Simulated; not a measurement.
## One slab under several functionals: fcc Au (110), 5 layers

All-electron LAPW, scalar-relativistic, no spin–orbit coupling; no spin polarisation. Each functional has its own bulk lattice constant and relaxed 1×1 slab, with 16 to 20 Å of vacuum and a dipole correction.

```json
{"functional": "LDA", "area (Å²)": "11.59", "γ (J/m²)": "1.45", "Φ (eV)": "5.32", "Δd12 (%)": "-11.6"}
{"functional": "PBEsol", "area (Å²)": "11.79", "γ (J/m²)": "1.25", "Φ (eV)": "?", "Δd12 (%)": "-11.1"}
{"functional": "PBE", "area (Å²)": "12.22", "γ (J/m²)": "0.90", "Φ (eV)": "4.91", "Δd12 (%)": "-11.6"}
{"functional": "r²SCAN", "area (Å²)": "12.03", "γ (J/m²)": "?", "Φ (eV)": "4.93", "Δd12 (%)": "-12.0"}
```

Q: Give the missing entry: row "r²SCAN", column "γ (J/m²)".

A: 1.09.

Q: Fill in "Φ (eV)" for the row "PBEsol".

A: 5.06.

Run times: 12 timed runs behind this (inputs of 2 to 5 atoms) took 19 s to 8.9 min of wall time each (median 3.3 min), on 2 threads of various Arm Neoverse and Intel Xeon processors. The hosts were shared, and the program was a development build.
